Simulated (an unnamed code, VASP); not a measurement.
# LiCl in two plane-wave programs, part 3 of 3

One calculation is typed for both programs; each brings its own data sets. How far apart do they land? The cell is taken from a series of runs on this material, whose earlier steps may have relaxed, scaled, displaced or heated it; both programs get it as it stands.

VASP 6.6.1 and the unnamed code.

So far: Set-up; the unnamed code: zone-centre phonons, LDA; VASP: zone-centre phonons, LDA.

### 3. VASP: zone-centre phonons, LDA (continued)

Level of this step: LDA; plane waves and PAW (Cl, Li_sv) (VASP).

Numbers of over 12 decimals in the logs are rounded to 6 here.

From OUTCAR (step 3):

```text
ion  position               nearest neighbor table
   1  0.500  0.500  0.223-   4 2.40   3 2.43   3 2.43   3 2.43   3 2.43
   2  0.000  0.000  0.315-   3 2.40   4 2.43   4 2.43   4 2.43   4 2.43
   3  0.000  0.000  0.232-   2 2.40   1 2.43   1 2.43   1 2.43   1 2.43
   4  0.500  0.500  0.306-   1 2.40   2 2.43   2 2.43   2 2.43   2 2.43

  LATTYP: Found a simple tetragonal cell.
 ALAT       =     3.4101316378
 C/A-ratio  =     8.4864849085

 Subroutine GETGRP returns: Found 16 space group operations
 (whereof  8 operations were pure point group operations)

The static configuration has the point symmetry C_4v.
 The point group associated with its full space group is D_4h.

 Found     15 irreducible k-points:

   k-points           NKPTS =     15   k-points in BZ     NKDIM =     15   number of bands    NBANDS=     16

   dimension x,y,z NGX =    30 NGY =   30 NGZ =  270
   dimension x,y,z NGXF=    60 NGYF=   60 NGZF=  540

   ENCUT  =  750.0 eV  55.12 Ry    7.42 a.u.   7.61  7.61 64.62*2*pi/ulx,y,z

   NELECT =      20.0000    total number of electrons

 k-points in reciprocal lattice and weights: Automatic mesh
   0.00000000  0.00000000  0.00000000       0.016
   0.12500000  0.00000000  0.00000000       0.062
   0.25000000  0.00000000  0.00000000       0.062
   0.37500000  0.00000000  0.00000000       0.062
   0.50000000  0.00000000  0.00000000       0.031
   0.12500000  0.12500000  0.00000000       0.062
   0.25000000  0.12500000  0.00000000       0.125
   0.37500000  0.12500000  0.00000000       0.125
   0.50000000  0.12500000  0.00000000       0.062
[...]
0.50000000  0.37500000  0.00000000       0.062
   0.50000000  0.50000000  0.00000000       0.016

 average (electrostatic) potential at core
       1-102.8167       2-102.8167       3 -70.9042       4 -70.9042

  Total       -0.0263748     -0.0263748     -0.0268262      0.0000000     -0.0000000      0.0000000
  in kB       -0.1255622     -0.1255622     -0.1277108      0.0000000     -0.0000000      0.0000000
  external PRESSURE =      -0.1262784 kB  Pullay stress =       0.0000000 kB

  energy-cutoff  :      750.00
  volume of cell :      336.54
      direct lattice vectors                 reciprocal lattice vectors
     2.411327206  2.411327206  0.000000000     0.207354688  0.207354688  0.000000000
    -2.411327206  2.411327206  0.000000000    -0.207354688  0.207354688  0.000000000
     0.000000000  0.000000000 28.940030680     0.000000000  0.000000000  0.034554214

 POSITION                                       TOTAL-FORCE (eV/Angst)
 -----------------------------------------------------------------------------------
      0.00000      2.41133      6.45497        -0.000000     -0.000000     -0.000856
      0.00000      0.00000      9.11503         0.000000      0.000000      0.000856
      0.00000      0.00000      6.71396        -0.000000     -0.000000      0.000121
      0.00000      2.41133      8.85604         0.000000      0.000000     -0.000121
 -----------------------------------------------------------------------------------
    total drift:                                0.000000      0.000000      0.000040

 MACROSCOPIC STATIC DIELECTRIC TENSOR (including local field effects in DFT)
 ------------------------------------------------------
           1.394600     0.000000     0.000000
           0.000000     1.394600     0.000000
           0.000000     0.000000     1.151779
 ------------------------------------------------------

 PIEZOELECTRIC TENSOR (including local field effects)  for field in x, y, z        (C/m^2)
          XX          YY          ZZ          XY          YZ          ZX
  --------------------------------------------------------------------------------
  x     0.00000     0.00000     0.00000     0.00000     0.00000     0.00000
  y     0.00000     0.00000    -0.00000     0.00000     0.00000     0.00000
  z     0.00000     0.00000     0.00000     0.00000     0.00000     0.00000

 BORN EFFECTIVE CHARGES (including local field effects) (in |e|, cummulative output)
 ---------------------------------------------------------------------------------
 ion    1
    1    -1.19643     0.00000    -0.00000
    2     0.00000    -1.19643    -0.00000
    3     0.00000     0.00000    -0.35943
 ion    2
    1    -1.19643     0.00000     0.00000
    2     0.00000    -1.19643     0.00000
    3     0.00000     0.00000    -0.35943
 ion    3
    1     1.19643     0.00000     0.00000
    2     0.00000     1.19643     0.00000
    3     0.00000     0.00000     0.35943
 ion    4
    1     1.19643     0.00000     0.00000
    2     0.00000     1.19643     0.00000
    3     0.00000     0.00000     0.35943

 Eigenvectors and eigenvalues of the dynamical matrix
 ----------------------------------------------------

   1 f  =   11.144824 THz    70.024997 2PiTHz  371.751327 cm-1    46.091270 meV
             X         Y         Z           dx          dy          dz
      0.000000  2.411327  6.454968    -0.000000   -0.000000   -0.285119
      0.000000  0.000000  9.115032     0.000000    0.000000   -0.285119
      0.000000  0.000000  6.713960     0.000000    0.000000    0.647076
      0.000000  2.411327  8.856040    -0.000000   -0.000000    0.647076

   2 f  =    8.831188 THz    55.487994 2PiTHz  294.576739 cm-1    36.522844 meV
             X         Y         Z           dx          dy          dz
      0.000000  2.411327  6.454968    -0.213604   -0.012250    0.000000
      0.000000  0.000000  9.115032     0.213604    0.012250   -0.000000
      0.000000  0.000000  6.713960     0.672855    0.038587    0.000000
      0.000000  2.411327  8.856040    -0.672855   -0.038587   -0.000000

   3 f  =    8.831188 THz    55.487994 2PiTHz  294.576739 cm-1    36.522844 meV
             X         Y         Z           dx          dy          dz
      0.000000  2.411327  6.454968    -0.012250    0.213604   -0.000000
      0.000000  0.000000  9.115032     0.012250   -0.213604    0.000000
      0.000000  0.000000  6.713960     0.038587   -0.672855   -0.000000
      0.000000  2.411327  8.856040    -0.038587    0.672855    0.000000

   4 f  =    8.642232 THz    54.300743 2PiTHz  288.273821 cm-1    35.741383 meV
             X         Y         Z           dx          dy          dz
      0.000000  2.411327  6.454968     0.000000    0.000000    0.044599
      0.000000  0.000000  9.115032    -0.000000   -0.000000   -0.044599
      0.000000  0.000000  6.713960    -0.000000   -0.000000    0.705699
      0.000000  2.411327  8.856040     0.000000    0.000000   -0.705699

   5 f  =    8.147592 THz    51.192833 2PiTHz  271.774431 cm-1    33.695720 meV
             X         Y         Z           dx          dy          dz
      0.000000  2.411327  6.454968    -0.027666    0.289340   -0.000000
      0.000000  0.000000  9.115032    -0.027666    0.289340   -0.000000
      0.000000  0.000000  6.713960     0.061356   -0.641679   -0.000000
      0.000000  2.411327  8.856040     0.061356   -0.641679    0.000000

   6 f  =    8.147592 THz    51.192833 2PiTHz  271.774431 cm-1    33.695720 meV
             X         Y         Z           dx          dy          dz
      0.000000  2.411327  6.454968     0.289340    0.027666    0.000000
      0.000000  0.000000  9.115032     0.289340    0.027666   -0.000000
      0.000000  0.000000  6.713960    -0.641679   -0.061356   -0.000000
      0.000000  2.411327  8.856040    -0.641679   -0.061356    0.000000

   7 f  =    5.065510 THz    31.827538 2PiTHz  168.967225 cm-1    20.949256 meV
             X         Y         Z           dx          dy          dz
      0.000000  2.411327  6.454968     0.000000    0.000000    0.705699
      0.000000  0.000000  9.115032    -0.000000   -0.000000   -0.705699
      0.000000  0.000000  6.713960     0.000000    0.000000   -0.044599
      0.000000  2.411327  8.856040     0.000000    0.000000    0.044599

   8 f  =    3.522518 THz    22.132635 2PiTHz  117.498563 cm-1    14.567959 meV
             X         Y         Z           dx          dy          dz
      0.000000  2.411327  6.454968    -0.175594   -0.650684    0.000000
      0.000000  0.000000  9.115032     0.175594    0.650684   -0.000000
      0.000000  0.000000  6.713960    -0.055744   -0.206566   -0.000000
      0.000000  2.411327  8.856040     0.055744    0.206566   -0.000000

   9 f  =    3.522518 THz    22.132635 2PiTHz  117.498563 cm-1    14.567959 meV
             X         Y         Z           dx          dy          dz
      0.000000  2.411327  6.454968    -0.650684    0.175594    0.000000
      0.000000  0.000000  9.115032     0.650684   -0.175594   -0.000000
      0.000000  0.000000  6.713960    -0.206566    0.055744    0.000000
      0.000000  2.411327  8.856040     0.206566   -0.055744    0.000000

  10 f/i=    0.037626 THz     0.236410 2PiTHz    1.255060 cm-1     0.155608 meV
             X         Y         Z           dx          dy          dz
      0.000000  2.411327  6.454968     0.000000   -0.000000    0.647076
      0.000000  0.000000  9.115032     0.000000   -0.000000    0.647076
      0.000000  0.000000  6.713960     0.000000   -0.000000    0.285119
      0.000000  2.411327  8.856040     0.000000   -0.000000    0.285119

  11 f/i=    0.042390 THz     0.266344 2PiTHz    1.413977 cm-1     0.175311 meV
             X         Y         Z           dx          dy          dz
      0.000000  2.411327  6.454968     0.260232   -0.589742   -0.000000
      0.000000  0.000000  9.115032     0.260232   -0.589742   -0.000000
      0.000000  0.000000  6.713960     0.117341   -0.265921   -0.000000
      0.000000  2.411327  8.856040     0.117341   -0.265921   -0.000000

  12 f/i=    0.042390 THz     0.266344 2PiTHz    1.413977 cm-1     0.175311 meV
             X         Y         Z           dx          dy          dz
      0.000000  2.411327  6.454968     0.589742    0.260232   -0.000000
      0.000000  0.000000  9.115032     0.589742    0.260232   -0.000000
      0.000000  0.000000  6.713960     0.265921    0.117341   -0.000000
      0.000000  2.411327  8.856040     0.265921    0.117341   -0.000000

 MACROSCOPIC STATIC DIELECTRIC TENSOR IONIC CONTRIBUTION
 ------------------------------------------------------
           0.959238     0.000000     0.000000
           0.000000     0.959238     0.000000
           0.000000     0.000000     0.046991
 ------------------------------------------------------

 ELASTIC MODULI CONTR FROM IONIC RELAXATION (kBar)
 Direction    XX          YY          ZZ          XY          YZ          ZX
 --------------------------------------------------------------------------------
 XX          -5.4857     -5.4857    -19.1796      0.0000      0.0000     -0.0000
 YY          -5.4857     -5.4857    -19.1796      0.0000      0.0000     -0.0000
 ZZ         -19.1796    -19.1796    -91.2974      0.0000      0.0000     -0.0000
 XY           0.0000      0.0000      0.0000      0.0000      0.0000      0.0000
 YZ           0.0000      0.0000      0.0000      0.0000    -24.3445      0.0000
 ZX          -0.0000     -0.0000     -0.0000      0.0000      0.0000    -20.3827
 --------------------------------------------------------------------------------

 PIEZOELECTRIC TENSOR IONIC CONTR  for field in x, y, z        (C/m^2)
          XX          YY          ZZ          XY          YZ          ZX
  --------------------------------------------------------------------------------
  x    -0.00000    -0.00000    -0.00000     0.00000    -0.00000     0.00000
  y    -0.00000    -0.00000    -0.00000     0.00000     0.00000    -0.00000
  z     0.00000     0.00000    -0.00000     0.00000    -0.00000    -0.00000
```

Energies printed during the response cycles are not total energies of the cell.

### 4. Comparison

Known differences besides the potentials themselves: fixed occupations in the unnamed code, narrow Gaussian smearing in VASP; the unnamed code cuts the interaction across the vacuum, VASP repeats the sheet without a dipole correction; the cutoff is 420 eV in the unnamed code and 750 eV in VASP; VASP's log shows a relativistic correction to its local exchange, the unnamed code's none. Total energies have different zeros and are not compared.

Compared:

```
                  quantity  unnamed  VASP  difference
optical mode 1 to 2 (cm⁻¹)   106.5  117.5     -9.38 %
     optical mode 3 (cm⁻¹)   168.6  169.0     -0.22 %
optical mode 4 to 5 (cm⁻¹)   275.0  271.8     +1.20 %
     optical mode 6 (cm⁻¹)   280.2  288.3     -2.81 %
optical mode 7 to 8 (cm⁻¹)   284.7  294.6     -3.36 %
     optical mode 9 (cm⁻¹)   377.4  371.8     +1.52 %
```

Not compared: the dielectric constant (it scales with the vacuum, whose height the programs need not share). Modes are paired by rising frequency, not by their patterns, so a pair may set unlike modes beside each other; they are those without the splitting of longitudinal modes. Where the cell holds vacuum, a pressure given here is an average over it and none of the material.

### 5. Summary of results

```json
{"r.m.s. difference of the optical zone-centre modes, each program's sorted by frequency (zone-centre phonons, LDA)": "7.9 cm⁻¹", "difference in optical mode 1 to 2 (zone-centre phonons, LDA)": "-9.4 %"}
```

The r.m.s. difference of the optical zone-centre modes, each program's sorted by frequency is 7.9 cm⁻¹ (zone-centre phonons, LDA). Among the rows given in per cent, the largest difference of the zone-centre phonons, LDA pair is in optical mode 1 to 2, -9.4 %. What causes the difference of the zone-centre phonons, LDA pair stays open here. How closely two codes agree says nothing of how well the functional describes the real material.

Wall times of the underlying runs (LDA, LiCl, 4 atoms, k-mesh 8×8×1), on shared hosts:

| program | run | cutoff | hardware | wall time |
| --- | --- | --- | --- | --- |
| VASP | DFPT phonons and dielectric response | 750 eV | 2 MPI ranks of Intel Xeon Platinum 8375C at 2.90GHz (Ice Lake) | not given |
| unnamed code | DFPT phonons | 420 eV | 8 threads of Arm Neoverse V1 | 15 s |

[Lines on the potential files, build, host, timing and source positions are cut from VASP's logs without a mark.]

[Logs are printed without paths, hosts, clocks, repeated set-up lines and the standing remarks that a program may print on its own settings, such as how far it seeks lower states.]

[Hosts, paths, dates, database ids (printed as entryN), source tags and the programs' standing remarks are cut or masked in the printed files.]

[VASP runs that did not converge can be left out without a line of their own.]
